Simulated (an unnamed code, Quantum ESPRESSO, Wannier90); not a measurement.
# Ballistic channels from Wannier functions: straight chain of alternating Mg and O, spacing 1.92 Å, part 3 of 4

Aim: a Wannier model and the conductance steps that follow from it, for this wire: straight chain of alternating Mg and O, spacing 1.92 Å.

Quantum ESPRESSO 7.5 and Wannier90 3.1.0; plane-wave DFT, LDA, GBRV ultrasoft pseudopotentials; cross-check by the unnamed code with PAW datasets.

So far. Step 2 (Ground state): The run needed 12 iterations to bring the estimated error under 1e-07 Ry.

**6. Wannier functions and transport**

Level of this step: maximally localised Wannier functions and ballistic conductance; plane-wave DFT, LDA, GBRV ultrasoft pseudopotentials (Wannier90).

After disentangling and localising, transport_mode = bulk builds principal layers from hoppings within dist_cutoff and counts open channels.

The input, wan.win:

```
num_wann = 8
num_bands = 22
num_iter = 200
num_print_cycles = 20
conv_tol = 1e-8
conv_window = 5
guiding_centres = true
dis_num_iter = 1500
dis_conv_tol = 1e-8
dis_win_min = -14.1603
dis_win_max = 5.8397
dis_froz_max = -1.6603
search_shells = 120
fermi_energy = -3.1603

transport = true
transport_mode = bulk
one_dim_axis = z
dist_cutoff = 19.08
dist_cutoff_mode = one_dim
tran_win_min = -4.0
tran_win_max = 2.0
tran_energy_step = 0.02

bands_plot = true
bands_num_points = 96
begin kpoint_path
G 0.0 0.0 0.0 Z 0.0 0.0 0.5
end kpoint_path

begin projections
Mg:s;p
O:s;p
end projections

begin unit_cell_cart
ang
  8.0000000000 0.0000000000 0.0000000000
  0.0000000000 8.0000000000 0.0000000000
  0.0000000000 0.0000000000 3.8366000000
end unit_cell_cart

begin atoms_frac
  Mg 0.0000000000 0.0000000000 0.0000000000
  O  0.0000000000 0.0000000000 0.5000000000
end atoms_frac

mp_grid = 1 1 10
begin kpoints
  0.0 0.0 0.0000000000
  0.0 0.0 0.1000000000
  0.0 0.0 0.2000000000
  0.0 0.0 0.3000000000
  0.0 0.0 0.4000000000
  0.0 0.0 0.5000000000
  0.0 0.0 0.6000000000
  0.0 0.0 0.7000000000
  0.0 0.0 0.8000000000
  0.0 0.0 0.9000000000
end kpoints
```

The run is started by

```
$ OMP_NUM_THREADS=1 wannier90.x wan > wan.run.log
```

Log:

```text
[banner, memory and clock lines left out]
+---------------------------------------------------+
             |                                                   |
             |                   WANNIER90                       |
             |                                                   |
             +---------------------------------------------------+
             |                                                   |
             |        Welcome to the Maximally-Localized         |
             |        Generalized Wannier Functions code         |
             |                             |
             |                                                   |
             |                                                   |
             |  Wannier90 Developer Group:                       |
             |    Giovanni Pizzi    (EPFL)                       |
             |    Valerio Vitale    (Cambridge)                  |
             |    David Vanderbilt  (Rutgers University)         |
             |    Nicola Marzari    (EPFL)                       |
             |    Ivo Souza         (Universidad del Pais Vasco) |
             |    Arash A. Mostofi  (Imperial College London)    |
             |    Jonathan R. Yates (University of Oxford)       |
             |                                                   |
             |  For the full list of Wannier90 3.x authors,      |
             |  please check the code documentation and the      |
             |  README on the GitHub page of the code            |
             |                                                   |
             |                                                   |
             |                                                   |
             |  [ref] "Wannier90 as a community code:            |
             |        new features and applications",            |
             |        165902 (2020).                             |
             |            |
             |                                                   |
             |  in any publications arising from the use of      |
             |                                                   |
             |  [ref] "Maximally Localized Generalised Wannier   |
             |         Functions for Composite Energy Bands"     |
             |         N. Marzari and D. Vanderbilt              |
             |         Phys. Rev. B 56 12847 (1997)              |
             |                                                   |
             |  [ref] "Maximally Localized Wannier Functions     |
             |         for Entangled Energy Bands"               |
             |         I. Souza, N. Marzari and D. Vanderbilt    |
             |         Phys. Rev. B 65 035109 (2001)             |
             |                                                   |
             |                                                   |
             | Copyright (c) 1996-2020                           |
             |        The Wannier90 Developer Group and          |
             |        individual contributors                    |
             |                                                   |
             |      Release: 3.1.0        5th March    2020      |
             |                                                   |
             | This program is free software; you can            |
             | redistribute it and/or modify it under the terms  |
             | of the GNU General Public License as published by |
             | the Free Software Foundation; either version 2 of |
             | the License, or (at your option) any later version|
             |                                                   |
             | This program is distributed in the hope that it   |
             | will be useful, but WITHOUT ANY WARRANTY; without |
             | even the implied warranty of MERCHANTABILITY or   |
             | FITNESS FOR A PARTICULAR PURPOSE. See the GNU     |
             | General Public License for more details.          |
             |                                                   |
             | You should have received a copy of the GNU General|
             | Public License along with this program; if not,   |
             | write to the Free Software Foundation, Inc.,      |
             | 675 Mass Ave, Cambridge, MA 02139, USA.           |
             |                                                   |
             +---------------------------------------------------+
[date or host left out]
             +---------------------------------------------------+

 ******************************************************************************
 * -> Using CODATA 2006 constant values                                       *
 *    (                      *
 * -> Using Bohr value from CODATA                                            *
 ******************************************************************************

 Running in serial (with parallel executable)

                                    ------
                                    SYSTEM
                                    ------

                              Lattice Vectors (Ang)
                    a_1     8.000000   0.000000   0.000000
                    a_2     0.000000   8.000000   0.000000
                    a_3     0.000000   0.000000   3.836600

                   Unit Cell Volume:     245.54240  (Ang^3)

                        Reciprocal-Space Vectors (Ang^-1)
                    b_1     0.785398   0.000000   0.000000
                    b_2     0.000000   0.785398   0.000000
                    b_3     0.000000   0.000000   1.637696

 *----------------------------------------------------------------------------*
 |   Site       Fractional Coordinate          Cartesian Coordinate (Ang)     |
 +----------------------------------------------------------------------------+
 | Mg   1   0.00000   0.00000   0.00000   |    0.00000   0.00000   0.00000    |
 | O    1   0.00000   0.00000   0.50000   |    0.00000   0.00000   1.91830    |
 *----------------------------------------------------------------------------*
                                ------------
                                K-POINT GRID
                                ------------

             Grid size =  1 x  1 x 10      Total points =   10

 *---------------------------------- MAIN ------------------------------------*
 |  Number of Wannier Functions               :                 8             |
 |  Number of Objective Wannier Functions     :                 8             |
 |  Number of input Bloch states              :                22             |
[...]
Cycle:     20
[...]
Sum of centres and spreads (  3.324216, -3.553020,  7.673718 )    19.13821678

     20    -0.250E-01     0.5342455219       19.1382167838       0.57  <-- CONV
        O_D=      0.0175400 O_OD=      3.6438362 O_TOT=     19.1382168 <-- SPRD
 Delta: O_D=  0.3168772E-02 O_OD= -0.2820040E-01 O_TOT= -0.2503163E-01 <-- DLTA
 Cycle:     40
[...]
Sum of centres and spreads (  2.680897, -3.932251,  7.673740 )    18.04230394

     40    -0.401E-02     0.2778811458       18.0423039391       0.58  <-- CONV
        O_D=      0.0069471 O_OD=      2.5585162 O_TOT=     18.0423039 <-- SPRD
 Delta: O_D= -0.4917551E-03 O_OD= -0.3516526E-02 O_TOT= -0.4008281E-02 <-- DLTA
 Cycle:     60
[...]
Sum of centres and spreads (  2.497187, -3.960149,  7.673728 )    18.02767979

     60    -0.539E-03     0.0749959980       18.0276797877       0.59  <-- CONV
        O_D=      0.0068000 O_OD=      2.5440392 O_TOT=     18.0276798 <-- SPRD
 Delta: O_D=  0.1962927E-03 O_OD= -0.7351572E-03 O_TOT= -0.5388645E-03 <-- DLTA
 Cycle:     80
[...]
Sum of centres and spreads (  2.426576, -3.981219,  7.673756 )    18.02510430

     80    -0.408E-04     0.0287538827       18.0251043004       0.61  <-- CONV
        O_D=      0.0066864 O_OD=      2.5415773 O_TOT=     18.0251043 <-- SPRD
 Delta: O_D= -0.4147504E-05 O_OD= -0.3661734E-04 O_TOT= -0.4076484E-04 <-- DLTA
 Cycle:    100
[...]
Sum of centres and spreads (  2.377400, -3.993125,  7.673762 )    18.02445268

    100    -0.785E-05     0.0123153018       18.0244526821       0.62  <-- CONV
        O_D=      0.0068709 O_OD=      2.5407411 O_TOT=     18.0244527 <-- SPRD
 Delta: O_D=  0.4925092E-05 O_OD= -0.1277793E-04 O_TOT= -0.7852838E-05 <-- DLTA

 Writing checkpoint file wan.chk... done

 Cycle:    120
[...]
Sum of centres and spreads (  2.349913, -3.997551,  7.673757 )    18.02431023

    120    -0.608E-05     0.0101915755       18.0243102289       0.63  <-- CONV
        O_D=      0.0069721 O_OD=      2.5404975 O_TOT=     18.0243102 <-- SPRD
 Delta: O_D=  0.1178224E-04 O_OD= -0.1786210E-04 O_TOT= -0.6079866E-05 <-- DLTA
 Cycle:    140
[...]
Sum of centres and spreads (  2.338384, -3.999033,  7.673760 )    18.02427239

    140    -0.834E-06     0.0037595634       18.0242723918       0.64  <-- CONV
        O_D=      0.0070120 O_OD=      2.5404198 O_TOT=     18.0242724 <-- SPRD
 Delta: O_D=  0.1234407E-05 O_OD= -0.2067985E-05 O_TOT= -0.8335784E-06 <-- DLTA
 Cycle:    160
[...]
Sum of centres and spreads (  2.330203, -3.999674,  7.673760 )    18.02426118

    160    -0.157E-06     0.0016147452       18.0242611775       0.65  <-- CONV
        O_D=      0.0070429 O_OD=      2.5403776 O_TOT=     18.0242612 <-- SPRD
 Delta: O_D=  0.8130733E-06 O_OD= -0.9702740E-06 O_TOT= -0.1572007E-06 <-- DLTA
 Cycle:    180
[...]
Sum of centres and spreads (  2.325537, -3.999868,  7.673760 )    18.02425813

    180    -0.134E-06     0.0015358085       18.0242581299       0.66  <-- CONV
        O_D=      0.0070603 O_OD=      2.5403572 O_TOT=     18.0242581 <-- SPRD
 Delta: O_D=  0.1777013E-05 O_OD= -0.1911306E-05 O_TOT= -0.1342929E-06 <-- DLTA
 Cycle:    200
[...]
Sum of centres and spreads (  2.323561, -3.999960,  7.673760 )    18.02425718

    200    -0.223E-07     0.0006132128       18.0242571844       0.67  <-- CONV
        O_D=      0.0070677 O_OD=      2.5403489 O_TOT=     18.0242572 <-- SPRD
 Delta: O_D=  0.1714844E-06 O_OD= -0.1937695E-06 O_TOT= -0.2228508E-07 <-- DLTA

 Writing checkpoint file wan.chk... done

 Final State
  WF centre and spread    1  (  0.312200, -1.059490,  0.000003 )     2.34602739
  WF centre and spread    2  ( -0.007433, -3.999990,  1.918329 )     4.24678826
  WF centre and spread    3  ( -1.468106, -0.000019,  0.000059 )     2.47322318
  WF centre and spread    4  (  0.312124,  1.059543,  0.000003 )     2.34602788
  WF centre and spread    5  (  3.174724, -0.000005,  0.000467 )     4.31454728
  WF centre and spread    6  ( -0.000004, -0.000000,  1.918300 )     0.77615117
  WF centre and spread    7  (  0.000060, -0.000000,  1.918300 )     0.76000775
  WF centre and spread    8  ( -0.000003,  0.000000,  1.918300 )     0.76148427
  Sum of centres and spreads (  2.323561, -3.999960,  7.673760 )    18.02425718

         Spreads (Ang^2)       Omega I      =    15.476840606
        ================       Omega D      =     0.007067723
                               Omega OD     =     2.540348855
    Final Spread (Ang^2)       Omega Total  =    18.024257184

 Writing checkpoint file wan.chk... done

 *---------------------------------------------------------------------------*
 |                               PLOTTING                                    |
 *---------------------------------------------------------------------------*

 Translated centres
    translation centre in fractional coordinate:  0.000000  0.000000  0.250000
  WF centre     1  (  0.312200, -1.059490,  0.000003 )
  WF centre     2  ( -0.007433, -3.999990,  1.918329 )
  WF centre     3  ( -1.468106, -0.000019,  0.000059 )
  WF centre     4  (  0.312124,  1.059543,  0.000003 )
  WF centre     5  (  3.174724, -0.000005,  0.000467 )
  WF centre     6  ( -0.000004, -0.000000,  1.918300 )
  WF centre     7  (  0.000060, -0.000000,  1.918300 )
  WF centre     8  ( -0.000003,  0.000000,  1.918300 )

 Calculating interpolated band-structure

 *---------------------------------------------------------------------------*
 |                              TRANSPORT                                    |
 *---------------------------------------------------------------------------*

 Calculation of Quantum Conductance and DoS: bulk mode

 Maximum imaginary part of the real-space Hamiltonian:     0.035543

     Maximum real part of the real-space Hamiltonian at each lattice point
            Lattice point R           Max |H_ij(R)|
                  -6                     0.000000
                  -5                     0.001475
                  -4                     0.004110
                  -3                     0.045648
                  -2                     0.141219
                  -1                     0.925941
                   0                     5.485066
                   1                     0.925941
                   2                     0.141219
                   3                     0.045648
                   4                     0.004110
                   5                     0.001475
                   6                     0.000000

 Number of unit cells inside the principal layer:     5
 Number of Wannier Functions inside the principal layer:    40

 Calculating quantum conductance and density of states... done

 All done: wannier90 exiting
[key lines of the parts left out:]
|  Fermi energy (eV)                         :            -3.160             |
```

Numbers from this step:

| Item | Value |
| --- | --- |
| lead channels at the Fermi level, one spin | 0 |
| total spread | 18.02 Å² |
| gauge-invariant spread | 15.48 Å² |
| largest misfit to plane-wave levels between mesh points, inside the frozen window | 0.003127 eV |

Per spin. The quantum conductance of the perfect wire, open channels by energy, zero at the Fermi level:

| energy (eV) | quantum conductance of the perfect wire, open channels |
| --- | --- |
| -3.600 | 8.8e-8 |
| -3.400 | 1.000 |
| -3.200 | 1.000 |
| -3.000 | 1 |
| -2.800 | 1.000 |
| -2.600 | 1.000 |
| -2.400 | 1.000 |
| -2.200 | 1.0e-9 |
| -2.000 | 0 |
| -1.800 | 0 |
| -1.600 | 0 |
| -1.400 | 2.00 |
| -1.200 | 2.00 |
| -1.020 | 0 |
| -0.800 | 0 |
| -0.600 | 0 |
| -0.400 | 0 |
| -0.200 | 0 |
| 0.000 | 0 |
| 0.200 | 0 |
| 0.400 | 0 |
| 0.600 | 0 |
| 0.800 | 0 |
| 1.000 | 0 |
| 1.200 | 0 |
| 1.400 | 1.0e-7 |
| 1.600 | 1.000 |
| 1.800 | 1 |
| 2.000 | 1 |

Wannier functions:

| no. | x (Å) | y (Å) | z (Å) | spread (Å²) |
| --- | --- | --- | --- | --- |
| 1 | 0.3122 | -1.059 | 3.00e-6 | 2.346 |
| 2 | -0.007433 | -4 | 1.918 | 4.247 |
| 3 | -1.468 | -1.90e-5 | 5.90e-5 | 2.473 |
| 4 | 0.3121 | 1.06 | 3.00e-6 | 2.346 |
| 5 | 3.175 | -5.00e-6 | 4.67e-4 | 4.315 |
| 6 | -4.00e-6 | 0 | 1.918 | 0.7762 |
| 7 | 6.00e-5 | 0 | 1.918 | 0.76 |
| 8 | -3.00e-6 | 0 | 1.918 | 0.7615 |

Electronic bands along the path, in eV, zero at the Fermi level; v1 is the highest filled band, c1 the lowest empty one:

| point | v3 | v2 | v1 | c1 | c2 | c3 | c4 |
| --- | --- | --- | --- | --- | --- | --- | --- |
| Γ | -2.39 | -1.43 | -1.43 | 1.49 | 4.97 | 4.99 | 5.01 |
| halfway | -3.02 | -1.30 | -1.30 | 2.42 | 4.93 | 4.95 | 5.60 |
| Z | -3.54 | -1.16 | -1.16 | 4.18 | 4.84 | 4.84 | 5.64 |

The electronic bands as a text plot (rows in eV, shown from -3.5 to 5.6 only):

```
    5.4 |+              ++++++++++++
    5.0 |++++++++++++++++++++++++++++++++++++++++++++++++++++++++
    4.6 |
    4.2 |                                                   +++++
    3.9 |                                             ++++++
    3.5 |                                         ++++
    3.1 |                                   ++++++
    2.7 |                              +++++
    2.3 |                       +++++++
    2.0 |              +++++++++
    1.6 |++++++++++++++
    1.2 |
    0.8 |
    0.4 |
    0.1 |
   -0.3 |
   -0.7 |
   -1.1 |                                 ***********************
   -1.5 |*********************************
   -1.8 |
   -2.2 |***
   -2.6 |   ******************
   -3.0 |                     ***********
   -3.3 |                                ************************
         Γ                                                      Z
```

Bands and channels are those of the Wannier model: bands that were not projected, and all outside the frozen window, are missing or only approximate.

Disentanglement stopped at its cap on iterations, so these spreads are not final.

At least 2 of the functions sit far from every atom, off the bonds: the outer window has let in states of the vacuum, so the basis is not the atomic one that was projected.

**7. Neighbour list from wannier90 -pp, with dis_win_max − E_F = 4.0**

How much does a setting matter? One run is repeated with a change.

wan_w.win, as its differences from the input of step 6:

```diff
@@ -10,3 +10,3 @@
 dis_win_min = -14.1603
-dis_win_max = 5.8397
+dis_win_max = 0.8397
 dis_froz_max = -1.6603
```

The run is started by

```
$ OMP_NUM_THREADS=1 wannier90.x -pp wan_w > wan_w.pp.log
```

**8. Overlaps and projections**

The follow-up step for that run.

The input, wan_w.p2w.in:

```
&inputpp
  prefix = 'nscf'
  outdir = './out'
  seedname = 'wan_w'
  write_mmn = .true.
  write_amn = .true.
  write_unk = .false.
/
```

The run is started by

```
$ OMP_NUM_THREADS=1 mpirun -n 2 pw2wannier90.x -in wan_w.p2w.in > wan_w.p2w.out
```

(Part 3 of 4 ends here.)

[Logs are printed without paths, hosts, clocks, repeated set-up lines and the standing remarks that a program may print on its own settings, such as how far it seeks lower states.]

[Hosts, paths, dates, database ids (printed as entryN), source tags and the programs' standing remarks are cut or masked in the printed files.]

[Maps of the electrostatic potential energy from the unnamed code leave out the sawtooth potential of an applied field or a dipole correction, so their vacuum need not be flat; planar profiles and work functions include it.]
